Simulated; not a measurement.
# MgF2: a single-point run

Wanted: a converged single-point run for MgF2, and a check of what comes out. The structure is shown as the input types it. The cell is built on a prototype (fluorite) and needn't be the phase found in nature.

Method: density functional or hybrid calculation with the settings of its input, plane waves (as first typed).

2 further runs of the same task are left out: 1 for a known fault of the program, 1 that didn't finish.

## 1. Starting point

The structure is cubic, space group Fm-3m (No. 225). Conventional cell: a = 4.923 Å, b = 4.923 Å, c = 4.923 Å, α = 90.00°, β = 90.00°, γ = 90.00°. Around Mg (site symmetry m-3m) lie 8 F at 2.13 Å. F (site symmetry -43m) is surrounded by 4 Mg at 2.13 Å.

Structure file:

```cif
data_structure
_symmetry_space_group_name_H-M 'Fm-3m'
_symmetry_Int_Tables_number 225
_cell_length_a 4.9227
_cell_length_b 4.9227
_cell_length_c 4.9227
_cell_angle_alpha 90.000
_cell_angle_beta 90.000
_cell_angle_gamma 90.000
_cell_volume 119.29
loop_
_atom_site_label
_atom_site_type_symbol
_atom_site_symmetry_multiplicity
_atom_site_Wyckoff_symbol
_atom_site_fract_x
_atom_site_fract_y
_atom_site_fract_z
_atom_site_occupancy
Mg1 Mg 4 a 0.00000 0.00000 0.00000 1
F1 F 8 c 0.25000 0.75000 0.75000 1
```

## 2. Running it

File input.yaml:

```yaml
crystal:
  lattice:
    - [0.0, 2.4613375095, 2.4613375095]
    - [2.4613375095, 0.0, 2.4613375095]
    - [2.4613375095, 2.4613375095, 0.0]
  atoms:
    - { symbol: Mg, position: [0.0, 0.0, 0.0] }
    - { symbol: F, position: [0.25, 0.25, 0.25] }
    - { symbol: F, position: [0.75, 0.75, 0.75] }
kpoints:
  mp_grid: { grid: [2, 4, 6] }
hamiltonian:
  xc: r2scan
scf:
  occupations: { method: fixed }
  n_extra_bands: 4
output:
  forces: true
  stress: true
  eigenvalues: true
```

The run is started by

```sh
dft run input.yaml --threads 4 --pin off --max-ram 3686MiB --backend cpu --events-out ev --progress --plain --runs-dir out
```

**Question.** How will this run end, and is anything wrong with its input?

The program finished normally, with warnings (symmetry narrowed by mesh). Its log warns: «crystal.symmetry: narrowed to the stabiliser of the k-point mesh — unitary ops 48 → 4; excluded 44 operations that carry a point of the 2×4×6 mesh (shift [0, 0 ...»

The suspect setting: kpoints.mp_grid.grid is [2, 4, 6]. The mesh doesn't respect the lattice's symmetry: fewer operations survive, and spurious anisotropy appears.

The test: set kpoints.mp_grid.grid to [6, 6, 6].

Time and hardware: of two timed runs behind this (inputs of 3 atoms), the shorter took 5.2 s of wall time and the longer 5.7 s, on 4 threads (processor not recorded). Among them: r2SCAN single point, 5.2 s. The program was a development build.
